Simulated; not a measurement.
Single point with a composed functional ({exchange: {pbe: {weight: 1.0, kappa: 0.95, mu: 0.2228}}, correlation: pbe}), no spin polarisation. Cutoff 420 eV, PAW datasets, 5×5×2 (shifted by 0.5, 0.5, 0 steps) k mesh, cold filling (width 0.1662 eV).

Computed maps in the lattice plane spanned by a (left to right, 3.86 Å, 12 points from zero) and b (bottom to top, 3.70 Å, 11 points from zero), 89° apart, at height 0.004 along c. The fields are smooth PAW ones with compensation charges, not the true ones near nuclei.

Valence density. Digits on a logarithmic scale: 0 up to 0.03 e/Å³, each further digit a factor of 1.6, 9 from 1.3 e/Å³ up:
```
997579998799
985456776689
875334444678
986422335799
997422345899
996433345899
985434445689
765456765567
975579997689
997689999899
998689999899
```

ELF. Ten even steps from '0' (0.02) to '9' (0.86):
```
631179996126
111148872111
531012210245
896100001798
698300003993
798200002995
984001100488
321037861123
110179996111
631288688126
941288578139
```

Task: The cell is Ca₂CuBr₂O₂. Which atoms lie within 0.2 Å of this plane, and where (fractions of a and b)?

Result: Cu at (0.95, 0.99), O at (0.52, 0.05), O at (0.94, 0.51). The whole cell:
```
Cu O Ca Br
1.0
     0.02287    3.86348   -0.08240
     3.69495    0.02287   -0.04394
     1.95678    2.12674   -9.16468
Cu O Ca Br
1 2 2 2
Direct
  0.95174 0.99461 0.01577
  0.52038 0.05482 0.98295
  0.93892 0.51453 0.00427
  0.46474 0.42710 0.14587
  0.60320 0.59920 0.81210
  0.14262 0.17395 0.64508
  0.80295 0.86784 0.35250
```

Origin: a strained cell with displaced atoms, so it need not be a known compound. Caveats: odd electron count without spin polarisation, so a magnetic state may lie lower; the k mesh is coarse if the cell is a metal; atoms or cell far from equilibrium; wide smearing.

Run time: the run behind this (7 atoms in its input) took 81 s of wall time on one thread (processor not recorded). The program was a development build.
